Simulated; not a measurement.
# MgZn2O3: a closer look at a trial structure

This session takes a relaxed cell of MgZn2O3 and sets out to repeat the electronic structure at other levels of theory.

Program: an electronic-structure code. Level of theory: DFT PBE, scalar-relativistic, plane waves, PAW, unless a step names another level. These are calculated values, not measurements.

1 further run of the same task is left out (it didn't finish).

### 1 The structure to begin with

It takes space group P3m1 (No. 156, trigonal). Conventional cell: a = 3.268 Å, b = 3.268 Å, c = 7.964 Å, α = 90.00°, β = 90.00°, γ = 120.00°. Mg (site symmetry 3m) has 4 O at 1.99 to 2.00 Å as nearest neighbours. Zn (site symmetry 3m) has 4 O at 2.00 Å as nearest neighbours. Zn (site symmetry 3m) has 4 O at 2.00 to 2.01 Å as nearest neighbours. O (site symmetry 3m) is surrounded by 3 Mg at 1.99 Å and 1 Zn at 2.00 Å. Around O (site symmetry 3m) lie 4 Zn at 2.00 Å. Around O (site symmetry 3m) lie 1 Mg at 2.00 Å and 3 Zn at 2.01 Å.

As a file:

```cif
data_structure
_symmetry_space_group_name_H-M 'P 1'
_symmetry_Int_Tables_number 1
_cell_length_a 3.2676
_cell_length_b 3.2676
_cell_length_c 7.9645
_cell_angle_alpha 90.000
_cell_angle_beta 90.000
_cell_angle_gamma 120.000
_cell_volume 73.65
loop_
_atom_site_label
_atom_site_type_symbol
_atom_site_fract_x
_atom_site_fract_y
_atom_site_fract_z
_atom_site_occupancy
Mg1 Mg 0.33333 0.66667 0.33045 1
Zn1 Zn 0.00000 0.00000 0.00186 1
Zn2 Zn 0.66667 0.33333 0.66660 1
O1 O 0.00000 0.00000 0.25268 1
O2 O 0.66667 0.33333 0.91747 1
O3 O 0.33333 0.66667 0.58094 1
```

The cell was relaxed beforehand at this level, from a generated guess; it is a trial structure. At a tolerance of 0.02 Å it has space group P3m1 (No. 156); it has 12.27 Å³/atom, an uncorrected energy of -1.81 eV/atom over the elements and, on its mesh, gap 1.24 eV.

### 2 The same geometry with r2SCAN

File input.yaml:

```yaml
crystal:
  lattice:
    - [3.2675957748, 0.0, 0.0]
    - [-1.6337978874, 2.8298209502, 0.0]
    - [0.0, 0.0, 7.964474268]
  atoms:
    - { symbol: Mg, position: [0.3333333333, 0.6666666667, 0.3304451122] }
    - { symbol: Zn, position: [0.0, 0.0, 0.0018591036] }
    - { symbol: Zn, position: [0.6666666667, 0.3333333333, 0.6665990947] }
    - { symbol: O, position: [0.0, 0.0, 0.2526836297] }
    - { symbol: O, position: [0.6666666667, 0.3333333333, 0.9174709098] }
    - { symbol: O, position: [0.3333333333, 0.6666666667, 0.5809421498] }
basis:
  ecutwfc: 500
kpoints:
  mp_grid: { grid: [12, 12, 4] }
  band_path:
    path:
      - [[0.0, 0.0, 0.0], [0.5, 0.0, 0.0], [0.33333333, 0.33333333, 0.0], [0.0, 0.0, 0.0], [0.0, 0.0, 0.5], [0.5, 0.0, 0.5], [0.33333333, 0.33333333, 0.5], [0.0, 0.0, 0.5]]
      - [[0.5, 0.0, 0.5], [0.5, 0.0, 0.0]]
      - [[0.33333333, 0.33333333, 0.5], [0.33333333, 0.33333333, 0.0]]
    npoints: 14
hamiltonian:
  xc: r2scan
scf:
  occupations: { method: gaussian, width: 0.02 }
  n_extra_bands: 15
output:
  forces: true
  stress: true
  eigenvalues: true
  populations: true
  dos: { projected: true, de: 0.02, nscf_kmesh: { grid: [18, 18, 6] } }
  bader: true
```

The run is started by

```sh
$ dft run input.yaml --threads 1 --pin off --max-ram 2560MiB --backend cpu --events-out ev --progress --plain --runs-dir out
```

Log:

```text
Warning: RAYON_NUM_THREADS=1 ignored (pool sized by the plan → 1); use --threads N
scf.n_extra_bands = 15 over 26 filled bands (N_el = 52.0): the run solves 41 bands
Engine: dft, x86_64-unknown-linux-gnu
Pseudopotentials: kind: paw
Pseudopotential: Mg, paw, valence charge 10, recommended cutoff 500 eV (meta_gga), Mg.paw
Pseudopotential: Zn, paw, valence charge 12, recommended cutoff 500 eV (meta_gga), Zn.paw
Pseudopotential: O, paw, valence charge 6, recommended cutoff 500 eV (meta_gga), O.paw
Functional definition: r2SCAN
  parameter k0 = 0.174
  parameter k1 = 0.065
  parameter a1 = 4.9479
  exchange = r2scan_x(k0 = k0, k1 = k1, a1 = a1)
  correlation = r2scan_c
Crystal: 6 atoms, lattice volume = 73.645 Å³
Basis set: ecut = 500 eV, 1835 PW (Γ), exchange–correlation on 96×96×240 points (64 copies of the dense FFT grid, shifted against one another)
Bands: 41, of which v1, the nominal top of the filled ones, is band 26 counted from 1 (25 counted from 0)
Symmetry: 6 space group operations
Space group: P3m1 (ITA 156), of the structure as read, at distance tolerance 4.2e-5 Å
k-points: 69 of 576 (time reversal used)
Non-local potential: Mg, projectors of the file, l = 0: 3, l = 1: 2, l = 2: 1
Non-local potential: Zn, projectors of the file, l = 0: 2, l = 1: 2, l = 2: 3, l = 3: 1
Non-local potential: O, projectors of the file, l = 0: 2, l = 1: 2, l = 2: 1
PAW form: soft (Blöchl's): semilocal exchange-correlation on the pseudo side does not see the compensation charge
PAW frozen core: Mg, regenerated for the run's functional (the file was generated under x = pbe(κ = 0.804, μ = 0.2195149727645171), c = pbe(β = 0.06672455060314922))
PAW frozen core: Zn, regenerated for the run's functional (the file was generated under x = pbe(κ = 0.804, μ = 0.2195149727645171), c = pbe(β = 0.06672455060314922))
PAW frozen core: O, regenerated for the run's functional (the file was generated under x = pbe(κ = 0.804, μ = 0.2195149727645171), c = pbe(β = 0.06672455060314922))
PAW one-centre angular grid: Mg, 302 points (default); XC on 224 Gauss nodes
PAW one-centre angular grid: Zn, 590 points (default); XC on 261 of its mesh's 2673 points in the sphere
PAW one-centre angular grid: O, 302 points (default); XC on 160 Gauss nodes
Initial density: superposition of atomic densities (neutral atoms: chi_scale 0, normalization atom), corrected by the library's trained network
Initial wavefunctions: pseudopotential atomic-orbital guess
Functional: x = r2scan, c = r2scan; τ floored in thin density (d = 2e-4 eV/Å³)
SCF iter   1: F=—  HF=-10287.775750 eV  |F-HF|=—  |Δ(HF+E_count)|=         —  Δρ=1.68e-2  dr2=1.05e-1  dr2_τ=1.52e-1  ethr=1.77e-3  ⟨swp⟩=6.1  Hψ=13244  notcnv=0  defer=166
preconditioner: auto → Resta (q_TF=auto, 2.575 Å⁻¹)  ε∞=3.6  [insulator: Δε(μ)=1.836 eV  Ē_g=17.951 eV  σ=0.020 eV  W_gap=1.00  n_scr=24 (ndim 8)  ℏωp=28.7 eV  f_vac=0.021  D(μ)=0.00/eV (n_scr^D=0)  ε∞_Penn≈3.6]
SCF iter   2: F=—  HF=-10287.842962 eV  |F-HF|=—  |Δ(HF+E_count)|=   6.72e-2  Δρ=4.26e-3  dr2=1.06e-2  dr2_τ=8.40e-4  ethr=2.01e-4  ⟨swp⟩=2.7  Hψ=5351  notcnv=0  defer=642
SCF iter   3: F=—  HF=-10287.840404 eV  |F-HF|=—  |Δ(HF+E_count)|=   2.56e-3  Δρ=3.93e-3  dr2=5.49e-3  dr2_τ=2.68e-4  ethr=2.04e-5  ⟨swp⟩=2.0  Hψ=3893  notcnv=0  defer=642
SCF iter   4: F=—  HF=-10287.839403 eV  |F-HF|=—  |Δ(HF+E_count)|=   1.00e-3  Δρ=5.04e-4  dr2=1.83e-4  dr2_τ=3.97e-5  ethr=1.06e-5  ⟨swp⟩=2.3  Hψ=3593  notcnv=0  defer=642
SCF iter   5: F=—  HF=-10287.839424 eV  |F-HF|=—  |Δ(HF+E_count)|=   2.02e-5  Δρ=2.41e-4  dr2=2.66e-5  dr2_τ=3.39e-6  ethr=3.51e-7  ⟨swp⟩=2.0  Hψ=3663  notcnv=0  defer=642
SCF iter   6: F=—  HF=-10287.839443 eV  |F-HF|=—  |Δ(HF+E_count)|=   1.92e-5  Δρ=1.25e-4  dr2=1.03e-5  dr2_τ=1.23e-6  ethr=5.11e-8  ⟨swp⟩=2.0  Hψ=3664  notcnv=0  defer=642
SCF iter   7: F=—  HF=-10287.839441 eV  |F-HF|=—  |Δ(HF+E_count)|=   1.60e-6  Δρ=3.43e-5  dr2=7.61e-7  dr2_τ=9.77e-8  ethr=1.98e-8  ⟨swp⟩=2.0  Hψ=3599  notcnv=0  defer=642
SCF iter   8: F=-10287.839441 eV  HF=-10287.839441 eV  |F-HF|=2.45e-8  |Δ(HF+E_count)|=   2.18e-8  Δρ=1.07e-5  dr2=6.78e-8  dr2_τ=6.08e-9  ethr=1.92e-10  ⟨swp⟩=9.9  Hψ=17187  notcnv=0
SCF 1 converged in 8 iterations: F = -10287.839441 eV  dr2 = 6.78e-8
NSCF: frozen V_eff on 129 k-points
NSCF: frozen V_eff on 202 k-points
SCF converged after 8 iterations
Free energy (F): -10287.839441 eV
Harris-Foulkes:  -10287.839441 eV  (|F-HF|=2.45e-8)
Internal energy: -10287.839441 eV  (E = F + TS)
E sigma→0 (E₀):  -10287.839441 eV
Fermi energy:    6.710391 eV
--- Per-component energies (eV) ---
  E_band       = -328.960204
  E_kinetic    = 864.508566
  E_local      = -5968.683637  (includes V_loc(G=0)·N_el)
  E_nonlocal   = 1484.509419
  E_hartree    = 2356.132925
  E_xc         = -493.991157
  E_vxc        = -462.326019  (∫ρ·V_xc dr)
  E_paw        = -4484.406623  (= ΣΔE_a)
  E_vpaw       = -988.221336  (= ΣTr[D̂ρ^β])
  E_aug_tail   = 0.002823  (compensation charges beyond the density's cutoff)
  E_vtau       = 28.982237  (kinetic-family band-sum trace: ∫τ·v_τ [+ j·A + Jᵃ·Aᵃ] dr)
  E_ewald      = -4045.424488
  E_core_change = -0.487268  (= ΣΔE_core)
  E_smearing   = -0.000000  (= −TS)
  E_closure    = 0.000000  (closes the sum)
  Σ components = -10287.839441   (vs F -10287.839441, Δ=0.00e0)
--- Forces (eV/Å), atoms counted from 1 ---
  atom   1  Mg     0.00000000     0.00000000     0.02620582
  atom   2  Zn     0.00000000     0.00000000    -0.03759961
  atom   3  Zn     0.00000000     0.00000000     0.02773900
  atom   4  O      0.00000000    -0.00000000    -0.09865167
  atom   5  O     -0.00000000     0.00000000     0.00409343
  atom   6  O     -0.00000000     0.00000000     0.07838556
  max |Σ_I F_I| component: 1.73e-4 eV/Å
--- Stress (GPa, compression-positive) ---
       -5.142520       0.000000      -0.000000
        0.000000      -5.142520      -0.000000
       -0.000000      -0.000000      -5.011437
  P = ⅓ Tr σ = -5.0988 GPa (-50.988 kbar)
--- Band table (eV; the first three rows and the last of 69) ---
  k-point 0: bands = ["-69.5586", "-34.6826", "-34.6592", "-34.6592", "-12.6003", "-12.1702", "-11.9092", "0.2867", "0.4067", "0.4067", "0.5698", "0.5937", "0.5937", "1.4729", "1.4729", "1.5935", "1.5935", "1.7932", "3.2003", "4.4552", "4.4552", "5.4614", "5.4614", "5.6883", "5.8643", "5.8643", "7.5563", "10.7898", "11.8458", "15.9921", "16.4022", "19.8545", "19.8545", "20.0338", "20.0338", "21.0093", "21.3472", "21.3472", "23.8240", "24.2180", "25.6371"]
  k-point 1: bands = ["-69.5586", "-34.6826", "-34.6592", "-34.6592", "-12.5745", "-12.2349", "-11.8701", "0.2728", "0.4065", "0.4065", "0.5939", "0.5939", "0.6757", "1.4735", "1.4735", "1.5531", "1.5926", "1.5926", "3.4989", "4.4539", "4.4539", "5.3362", "5.4718", "5.4718", "5.8549", "5.8549", "8.0191", "10.1167", "12.4247", "15.1166", "17.5064", "19.7196", "19.7196", "20.1789", "20.1789", "20.3498", "21.4480", "21.4480", "23.9234", "24.4252", "25.1335"]
  k-point 2: bands = ["-69.5586", "-34.6826", "-34.6592", "-34.6592", "-12.5401", "-12.2987", "-11.8403", "0.2631", "0.4063", "0.4063", "0.5942", "0.5942", "0.8353", "1.2897", "1.4742", "1.4742", "1.5918", "1.5918", "3.8369", "4.4525", "4.4525", "4.9615", "5.4828", "5.4828", "5.8449", "5.8449", "8.6990", "9.3490", "12.9072", "14.5799", "18.7597", "19.1633", "19.6419", "19.6419", "20.2687", "20.2687", "21.5545", "21.5545", "24.0301", "24.8612", "24.9443"]
  k-point 68: bands = ["-69.5568", "-34.6843", "-34.6784", "-34.6754", "-11.9951", "-11.7730", "-11.5533", "0.4798", "0.6294", "0.6465", "1.1038", "1.1974", "1.3129", "1.4525", "1.4597", "1.6233", "1.7174", "1.8239", "2.0477", "2.5394", "3.2844", "3.6783", "3.9657", "4.2361", "4.2648", "4.3571", "13.5971", "13.7416", "13.8507", "14.5184", "14.7052", "16.0947", "16.8519", "17.4105", "19.0554", "19.3443", "19.5701", "20.1673", "24.0512", "24.6690", "24.7396"]
--- Löwdin populations: 6 sites ---
  site symbol       q [e]
     0     Mg      8.4366
     1     Zn     10.5584
     2     Zn     10.5574
     3      O      7.3819
     4      O      7.2796
     5      O      7.3100
  spilling = 0.009156 (of n_electrons = 52.000000)
--- Bader charges: 6 sites ---
  site symbol  charge [e]  shift [e]
     0     Mg      1.7325     0.0056
     1     Zn      1.2588     0.0110
     2     Zn      1.2616     0.0108
     3      O     -1.5972     0.0071
     4      O     -1.2763     0.0109
     5      O     -1.3794     0.0093
  estimated error of the sums over rays = 4.6e-4 e
```

Wall time 4.3 min (1 thread of AMD EPYC (Zen 3), shared host); peak memory 0.79 GiB.

Site by site:

| atom | Löwdin electrons | Bader charge (e) | Bader volume (Å³) |
| --- | --- | --- | --- |
| Mg1 | 8.44 | +1.73 | 5.2 |
| Zn2 | 10.56 | +1.26 | 11.1 |
| Zn3 | 10.56 | +1.26 | 11.1 |
| O4 | 7.38 | -1.60 | 17.6 |
| O5 | 7.28 | -1.28 | 13.7 |
| O6 | 7.31 | -1.38 | 15.0 |

The Löwdin counts miss 0.48 of the 52 electrons, which the atomic orbitals do not span, so they are no charges.

From bands.tsv, the levels nearest the gap at the path's corners, in eV from the valence-band top:

| point | band 23 | band 24 | band 25 | band 26 | band 27 | band 28 | band 29 |
| --- | --- | --- | --- | --- | --- | --- | --- |
| Γ | -0.40 | -0.18 | 0.00 | 0.00 | 1.69 | 4.92 | 5.98 |
| M | -1.62 | -1.30 | -1.21 | -0.89 | 5.82 | 6.82 | 7.42 |
| K | -2.17 | -1.38 | -1.36 | -1.22 | 7.72 | 7.84 | 8.00 |
| Γ | -0.40 | -0.18 | 0.00 | 0.00 | 1.69 | 4.92 | 5.98 |
| A | -0.38 | -0.38 | -0.02 | -0.02 | 2.83 | 3.48 | 7.04 |
| L | -1.97 | -1.51 | -0.83 | -0.78 | 6.28 | 6.51 | 6.81 |
| H | -1.90 | -1.63 | -1.60 | -1.51 | 7.73 | 7.88 | 7.99 |
| A | -0.38 | -0.38 | -0.02 | -0.02 | 2.83 | 3.48 | 7.04 |
| L | -1.97 | -1.51 | -0.83 | -0.78 | 6.28 | 6.51 | 6.81 |
| M | -1.62 | -1.30 | -1.21 | -0.89 | 5.82 | 6.82 | 7.42 |
| H | -1.90 | -1.63 | -1.60 | -1.51 | 7.73 | 7.88 | 7.99 |
| K | -2.17 | -1.38 | -1.36 | -1.22 | 7.72 | 7.84 | 8.00 |

Highest filled and lowest empty level along the path:

```
distance (1/Å)  highest filled (eV)  lowest empty (eV)
          0.00                 0.00               1.69
          0.32                -0.16               2.76
          0.63                -0.54               4.48
          0.95                -0.84               5.84
          1.20                -0.91               5.89
          1.38                -1.04               6.34
          1.57                -1.16               7.07
          1.75                -1.22               7.72
          2.12                -0.75               6.31
          2.48                -0.33               4.05
          2.85                -0.06               2.14
          3.09                 0.00               1.74
          3.20                -0.01               2.05
          3.31                -0.02               2.50
          3.43                -0.02               2.83
          3.74                -0.16               3.51
          4.06                -0.48               4.77
          4.38                -0.74               5.93
          4.63                -0.82               6.34
          4.81                -0.95               6.80
          5.00                -1.20               7.38
          5.18                -1.51               7.73
          5.54                -1.00               6.30
          5.91                -0.56               4.47
          6.28                -0.07               3.09
          6.49                -0.78               6.27
          6.60                -0.80               6.10
          6.71                -0.85               5.92
          6.83                -0.89               5.83
          6.91                -1.50               7.73
          7.02                -1.41               7.73
          7.14                -1.27               7.72
          7.25                -1.22               7.72
```

Counts of states by energy window (eV from the valence-band top), total and by projection:

```csv
from,to,total,Zn 4s,Zn 3d,O 2p
-5,-4,11.99,0.17,10.14,1.56
-4,-3,3.44,0.24,1.32,1.70
-3,-2,4.32,0.12,0.96,2.97
-2,-1,6.03,0.04,1.01,4.78
-1,0,3.75,0.01,0.77,2.88
0,1,0.00,0.00,0.00,0.00
1,2,0.01,0.00,0.00,0.00
2,3,0.12,0.06,0.00,0.02
3,4,0.27,0.13,0.00,0.06
4,5,0.53,0.25,0.00,0.11
5,6,1.01,0.43,0.00,0.18
6,7,1.75,0.50,0.01,0.21
```

A further 22 or so states lie below the table's range.

### 3 Band edges anywhere in the zone (r2SCAN)

File input.yaml:

```yaml
crystal:
  lattice:
    - [3.2675957748, 0.0, 0.0]
    - [-1.6337978874, 2.8298209502, 0.0]
    - [0.0, 0.0, 7.964474268]
  atoms:
    - { symbol: Mg, position: [0.3333333333, 0.6666666667, 0.3304451122] }
    - { symbol: Zn, position: [0.0, 0.0, 0.0018591036] }
    - { symbol: Zn, position: [0.6666666667, 0.3333333333, 0.6665990947] }
    - { symbol: O, position: [0.0, 0.0, 0.2526836297] }
    - { symbol: O, position: [0.6666666667, 0.3333333333, 0.9174709098] }
    - { symbol: O, position: [0.3333333333, 0.6666666667, 0.5809421498] }
basis:
  ecutwfc: 500
kpoints:
  mp_grid: { grid: [12, 12, 4] }
  band_path: { path: [VBM, CBM], npoints: 2 }
hamiltonian:
  xc: r2scan
scf:
  occupations: { method: gaussian, width: 0.02 }
output:
  forces: false
  stress: false
  eigenvalues: true
checkpoint:
  read: start.run
  write: ck
  compress: false
  write_wavefunctions: false
  write_every: 100000
```

The run is started by

```sh
$ dft run input.yaml --threads 1 --pin off --max-ram 2560MiB --backend cpu --events-out ev --progress --plain --runs-dir out
```

Log, cut to the lines that bear on the results:

```text
Warning: RAYON_NUM_THREADS=1 ignored (pool sized by the plan → 1); use --threads N
[...]
[... 5 set-up lines as earlier in the session ...]
[...]
Crystal: 6 atoms, lattice volume = 73.645 Å³
Basis set: ecut = 500 eV, 1835 PW (Γ), exchange–correlation on 96×96×240 points (64 copies of the dense FFT grid, shifted against one another)
Bands: 32, of which v1, the nominal top of the filled ones, is band 26 counted from 1 (25 counted from 0)
[... 2 set-up lines as earlier in the session ...]
k-points: 69 of 576 (time reversal used)
[...]
Stability of the state it starts from, as read at its close in the unpolarized treatment: not read negative (Ritz values of 1 − χ₀K, real part plus size of imaginary part, from 0.91 to 1.2, by its mixing steps under the symmetry group of the SCF that read it)
[...]
SCF iter   1: F=—  HF=-10287.839441 eV  |F-HF|=—  |Δ(HF+E_count)|=         —  Δρ=1.07e-5  dr2=6.83e-8  dr2_τ=6.22e-9  ethr=2.56e-8  ⟨swp⟩=3.5  Hψ=16663  notcnv=0
[...]
SCF iter   2: F=-10287.839441 eV  HF=-10287.839441 eV  |F-HF|=1.68e-8  |Δ(HF+E_count)|=   1.12e-8  Δρ=5.87e-6  dr2=2.06e-8  dr2_τ=1.35e-9  ethr=1.31e-10  ⟨swp⟩=4.7  Hψ=7197  notcnv=0
[...]
NSCF: frozen V_eff on 34 k-points
NSCF: frozen V_eff on 34 k-points
NSCF: frozen V_eff on 34 k-points
NSCF: frozen V_eff on 4 k-points
NSCF: frozen V_eff on 4 k-points
NSCF: frozen V_eff on 4 k-points
NSCF: frozen V_eff on 4 k-points
NSCF: frozen V_eff on 4 k-points
NSCF: frozen V_eff on 3 k-points
SCF converged after 2 iterations
Free energy (F): -10287.839441 eV
[...]
E sigma→0 (E₀):  -10287.839441 eV
Fermi energy:    6.710338 eV
[...]
--- Band table (eV; the first three rows and the last of 69) ---
[...]
```

Run time: 57 s. Hardware: 1 thread of AMD EPYC (Zen 3), shared host; peak memory 0.52 GiB.

start.run is the saved state of the run that this one goes on from.

### 4 Levels beside the edges (r2SCAN)

Edit input.yaml of step 3 so:

```diff
@@ -16,3 +16,2 @@
   mp_grid: { grid: [12, 12, 4] }
-  band_path: { path: [VBM, CBM], npoints: 2 }
 hamiltonian:
@@ -25,2 +24,35 @@
   eigenvalues: true
+  eigenstates:
+    kpoints:
+      - [0.0, 0.0, 0.0]
+      - [0.01040108, -0.00520054, 0.0]
+      - [-0.01040108, 0.00520054, 0.0]
+      - [0.0, 0.0090076, 0.0]
+      - [0.0, -0.0090076, 0.0]
+      - [0.0, 0.0, 0.025351709]
+      - [0.0, 0.0, -0.025351709]
+      - [0.007354674, 0.002691998, 0.0]
+      - [-0.007354674, -0.002691998, 0.0]
+      - [0.007354674, -0.003677337, 0.017926365]
+      - [-0.007354674, 0.003677337, -0.017926365]
+      - [0.0, 0.006369335, 0.017926365]
+      - [0.0, -0.006369335, -0.017926365]
+      - [0.006005067, 0.002198007, 0.014636816]
+      - [-0.006005067, -0.002198007, -0.014636816]
+      - [0.0, 0.0, 0.0]
+      - [0.01040108, -0.00520054, 0.0]
+      - [-0.01040108, 0.00520054, 0.0]
+      - [0.0, 0.0090076, 0.0]
+      - [0.0, -0.0090076, 0.0]
+      - [0.0, 0.0, 0.025351709]
+      - [0.0, 0.0, -0.025351709]
+      - [0.007354674, 0.002691998, 0.0]
+      - [-0.007354674, -0.002691998, 0.0]
+      - [0.007354674, -0.003677337, 0.017926365]
+      - [-0.007354674, 0.003677337, -0.017926365]
+      - [0.0, 0.006369335, 0.017926365]
+      - [0.0, -0.006369335, -0.017926365]
+      - [0.006005067, 0.002198007, 0.014636816]
+      - [-0.006005067, -0.002198007, -0.014636816]
+    e_range: [-3.192098, 3.192098]
 checkpoint:
```

The run is started by

```sh
$ dft run input.yaml --threads 1 --pin off --max-ram 2560MiB --backend cpu --events-out ev --progress --plain --runs-dir out
```

Log, cut to the lines that bear on the results:

```text
[...]
NSCF: frozen V_eff on 30 k-points
SCF converged after 2 iterations
Free energy (F): -10287.839441 eV
[...]
E sigma→0 (E₀):  -10287.839441 eV
Fermi energy:    6.710338 eV
[...]
--- Band table (eV; the first three rows and the last of 69) ---
[...]
```

Wall time 48 s (1 thread of AMD EPYC (Zen 3), shared host); peak memory 0.52 GiB.

The search puts the valence top at k = (0.000, 0.000, 0.000) and the conduction bottom at (0.000, 0.000, 0.000), 1.69 eV apart.

Effective masses from the curvature, by central differences over 0.02 1/Å, in electron masses along Cartesian directions (n/a: flat, of the wrong sign, or not an extremum):

| carrier | band | x | y | z | [110] | [101] | [011] | [111] |
| --- | --- | --- | --- | --- | --- | --- | --- | --- |
| hole | 26 | 2.19 | 2.19 | 13.09 | 2.19 | 3.79 | 4.97 | 2.68 |
| hole | 25 | 0.28 | 0.28 | 13.09 | 0.28 | 0.55 | 0.53 | 0.42 |
| electron | 27 | 0.24 | 0.24 | 0.26 | 0.24 | 0.25 | 0.25 | 0.24 |

(Part 1 of 2 ends here.)
